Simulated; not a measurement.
Method: DFT PBE, scalar-relativistic, plane waves, PAW. Cutoff 420 eV, Γ-centred meshes of about 0.25 Å⁻¹ or finer for metals and 0.3 Å⁻¹ for insulators (2π included), Gaussian smearing. No spin polarisation.

Temperature and zero-point effects are left out.

Compare these two cells of ZrWSe3, each relaxed at this level.

A.

```yaml
crystal:
  lattice:
    - [3.40719, 0.00000, 0.00000]
    - [-1.70359, 2.95071, 0.00000]
    - [0.00000, 0.00000, 10.66339]
  atoms:
    - { symbol: Zr, position: [0.00000, 0.00000, 0.51399] }
    - { symbol: W, position: [0.66667, 0.33333, 0.13956] }
    - { symbol: Se, position: [0.66667, 0.33333, 0.67675] }
    - { symbol: Se, position: [0.33333, 0.66667, 0.30755] }
    - { symbol: Se, position: [0.33333, 0.66667, 0.98715] }
```

B.

```yaml
crystal:
  lattice:
    - [1.74329, -6.16700, 0.00000]
    - [1.74329, 6.16700, 0.00000]
    - [0.00000, 0.00000, 9.28497]
  atoms:
    - { symbol: Zr, position: [0.22221, 0.77779, 0.25000] }
    - { symbol: Zr, position: [0.77779, 0.22221, 0.75000] }
    - { symbol: W, position: [0.00000, 0.00000, 0.00000] }
    - { symbol: W, position: [0.00000, 0.00000, 0.50000] }
    - { symbol: Se, position: [0.90603, 0.09397, 0.25000] }
    - { symbol: Se, position: [0.09397, 0.90603, 0.75000] }
    - { symbol: Se, position: [0.35112, 0.64888, 0.54331] }
    - { symbol: Se, position: [0.35112, 0.64888, 0.95669] }
    - { symbol: Se, position: [0.64888, 0.35112, 0.04331] }
    - { symbol: Se, position: [0.64888, 0.35112, 0.45669] }
```

Question: Which form is favoured at zero pressure, and by what margin per atom?

Answer: They are level within the accuracy (3 meV/atom apart, with A the lower in these runs). A has space group P3m1 (No. 156), 21.4 Å³/atom and no gap on its mesh; B has space group Cmcm (No. 63), 20.0 Å³/atom and no gap. Counting Se atoms around W and Zr (those within 1.25 times the shortest such distance or 1.15 times the sum of covalent radii, 1.27 where that leaves under three; a plus sign parts nearer from farther groups), A has Zr 3+3, W 6 and B has Zr 6+2, W 6. In A, Zr has 3 Se at 2.62 Å, 3 Se at 2.95 Å and 6 Zr at 3.41 Å; around W lie 6 Se at 2.55–2.66 Å; around Se on its first site lie 3 Zr at 2.62 Å; 2 more sites not described. In B, around Zr lie 6 Se at 2.75–2.86 Å, 2 Se at 3.15 Å, 2 Zr at 3.49 Å and 2 W at 3.59 Å; around W lie 6 Se at 2.56–2.59 Å, 2 W at 3.49 Å and 2 Zr at 3.59 Å; Se on a site of symmetry m2m has 2 W at 2.59 Å and 2 Zr at 2.86 Å; 1 more site not described. Both come from trial cells of a structure search, whose lowest cell (P-3m1, 24.5 Å³/atom) lies 133 meV/atom below the lower of the two.

The k mesh leaves some 4 meV/atom of noise in the energy of each metallic cell. No dispersion correction is applied, so the spacing and binding between layers, chains or molecules are poorly described (P3m1), and this can change margins and order among such cells. Spin–orbit coupling, which can matter for W, is left out. Cells relaxed within their symmetry can be saddle points. Some types were kept out of the candidates beforehand, so the set may lack a known form.

Time and hardware: 3 of the runs behind this (PBE cell relaxation; inputs of 5 to 10 atoms) needed 4 to 11 min of wall time each, on one thread of Arm Neoverse V1. Launch command: `dft run input.yaml --threads 1 --pin off --max-ram 2560MiB --backend cpu --events-out ev --progress --plain --runs-dir out`. The hosts were shared with other jobs. The program was a development build.
